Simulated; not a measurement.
**A free-standing layer: PdSO (1H layer)**

A guessed layer is relaxed in its plane on PAW files, symmetry kept. The start:

```
Pd O S
1.0
     3.17200    0.00000    0.00000
    -1.58600    2.74703    0.00000
     0.00000    0.00000   22.00000
Pd O S
1 1 1
Direct
  0.00000 0.00000 0.50000
  0.33333 0.66667 0.57098
  0.33333 0.66667 0.42902
```

All numbers are PBE results (scalar-relativistic) from the program, with a Γ-centred 12×12×1 k mesh, Fermi–Dirac smearing of 0.02 eV, no spin polarisation. Methods: LAPW: all electrons, basis error target 1 meV/atom; PAW: frozen-core files, cutoff 420 eV.

The relaxation takes a 15×15×1 mesh and no images along the normal. Single points take 16 Å of vacuum and a dipole correction. Whether the layer is stable against distortions or other structures wasn't tested.

Where bands touch without spin–orbit coupling, it can open a gap.

(1) What geometry does it relax to?

(2) What are its gap and its levels against the vacuum?

(3) How does its energy compare with the elements (O O2 gas, Pd fcc, S S6 rings)?

(4) Both vectors of the plane are scaled by 1.03, heights and fractions held. What does LAPW give?

(5) A field of 0.3 V/Å is applied along the normal, atoms held. What follows?

(6) What changes if relativity is switched off, at the same positions?

Results:

(1) a = 3.899 Å, 1.622 Å between the outer atoms, shortest distance 1.622 Å. The cell:
```xyz
3
Lattice="3.8987 0.0000 0.0000 -1.9493 3.3764 0.0000 0.0000 0.0000 17.6219" Properties=species:S:1:pos:R:3 pbc="T T T"
Pd    0.0000    0.0000    8.6831
O     0.0000    2.2509    9.6219
S     0.0000    2.2509    8.0000
```

(2) LAPW: no gap, work function 4.97 (top) and 3.71 (bottom) eV. PAW: no gap, work function 4.96 (top) and 3.71 (bottom) eV.

(3) It lies at -0.040 eV/atom by LAPW and -0.045 eV/atom by PAW. PBE lacks dispersion, which leaves layered or molecular solids underbound, be they references or the compound itself. S6 rings stand in for α-S8.

(4) The energy rises by 19.0 meV/atom, the mean stress in the plane is -2.1 N/m (positive in compression), and the sheet is: no gap, work function 5.11 (top) and 3.91 (bottom) eV. Read as harmonic, ΔE/(A·ε²) = C11 + C12 ≈ 77 N/m with the atoms clamped, a rough figure, since a strain of this size isn't harmonic.

(5) LAPW finds an induced dipole of 0.0636 e·Å a cell (PAW 0.0637), that is 2.91 Å for 4πα over the area, against 1.62 Å between the outer atoms; the gap is zero (PAW zero).

(6) LAPW then gives: no gap, work function 4.99 (top) and 3.75 (bottom) eV.

Cost: 8 timed runs behind this (inputs of 3 atoms) needed 19 s to 7.2 min of wall time each (median 5.6 min), on one thread of Arm Neoverse V1. Launch command: `dft run input.yaml --threads 1 --pin off --max-ram 3584MiB --backend cpu --events-out ev --progress --plain --runs-dir out`. The hosts were shared, so the times are rough. The program was a development build.
